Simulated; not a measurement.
A free-standing chair-type functionalised monolayer of SiSnClCl, relaxed with r2SCAN: 3 runs, each a calculation of independent-particle optics. The sheet's in-plane cell has a = 4.346 Å, b = 4.346 Å (γ = 120.0°), and its outermost atoms lie 5.16 Å apart along the normal. Si is surrounded by 1 Cl at 2.08 Å and 3 Sn at 2.62 Å; Sn is surrounded by 1 Cl at 2.34 Å and 3 Si at 2.62 Å; Cl is surrounded by 1 Si at 2.08 Å; Cl is surrounded by 1 Sn at 2.34 Å. All values are calculated for a non-magnetic cell, which may be hypothetical.

```yaml
crystal:
  lattice:
    - [4.34570, 0.00000, 0.00000]
    - [-2.17285, 3.76348, 0.00000]
    - [0.00000, 0.00000, 34.10027]
  atoms:
    - { symbol: Si, position: [0.33333, 0.66667, 0.30391] }
    - { symbol: Sn, position: [0.66667, 0.33333, 0.28214] }
    - { symbol: Cl, position: [0.33333, 0.66667, 0.36495] }
    - { symbol: Cl, position: [0.66667, 0.33333, 0.21365] }
```
Periodic in the plane only; c spans the vacuum.

On meshes this coarse, single peaks can be features of the mesh. No local fields, no excitons; the zone sum runs over the cells of the mesh, and ε∞ includes the bands left out of the spectrum. Up to four peaks are listed, those above 15 % of the tallest and inside the complete range; the four can differ from row to row.

```json
{"functional": "PBE", "k mesh": "6×6×1", "broadening (eV)": "0.1", "scissors (eV)": "0.00", "range (eV)": "0–12", "direct gap on the mesh before scissors (eV)": "0.71", "ε∞ xx": "3.03", "ε∞ yy": "3.03", "ε∞ zz": "1.84", "complete up to (eV)": "12.0", "tallest peaks of mean ε₂ (eV)": "0.80 2.45 3.45 3.90"}
{"functional": "r2SCAN", "k mesh": "6×6×1", "broadening (eV)": "0.1", "scissors (eV)": "0.00", "range (eV)": "0–12", "direct gap on the mesh before scissors (eV)": "0.96", "ε∞ xx": "2.60", "ε∞ yy": "2.60", "ε∞ zz": "1.75", "complete up to (eV)": "12.0", "tallest peaks of mean ε₂ (eV)": "1.10 2.75 3.70 4.25"}
{"functional": "PBE", "k mesh": "6×6×1", "broadening (eV)": "0.1", "scissors (eV)": "0.69 (to HSE06)", "range (eV)": "0–12", "direct gap on the mesh before scissors (eV)": "0.71", "ε∞ xx": "2.52", "ε∞ yy": "2.52", "ε∞ zz": "1.76", "complete up to (eV)": "12.0", "tallest peaks of mean ε₂ (eV)": "1.50 3.15 4.15 4.55"}
```

A sheet's ε refers to the whole height of the cell: ε − 1 falls as one over that height, zz lacks the depolarisation, and means are over the plane.

No spin-orbit coupling is included; it can move band edges with weight on the heavy atoms by tenths of an eV.

Timing: 3 timed runs behind this (inputs of 4 atoms) needed 41 to 78 s of wall time each, on 2 threads of AMD EPYC 7R13 (Zen 3). Launch command: `dft run input.yaml --threads 2 --pin off --max-ram 20275MiB --backend cpu --events-out ev --progress --plain --runs-dir out`. The hosts were shared, and the program was a development build.
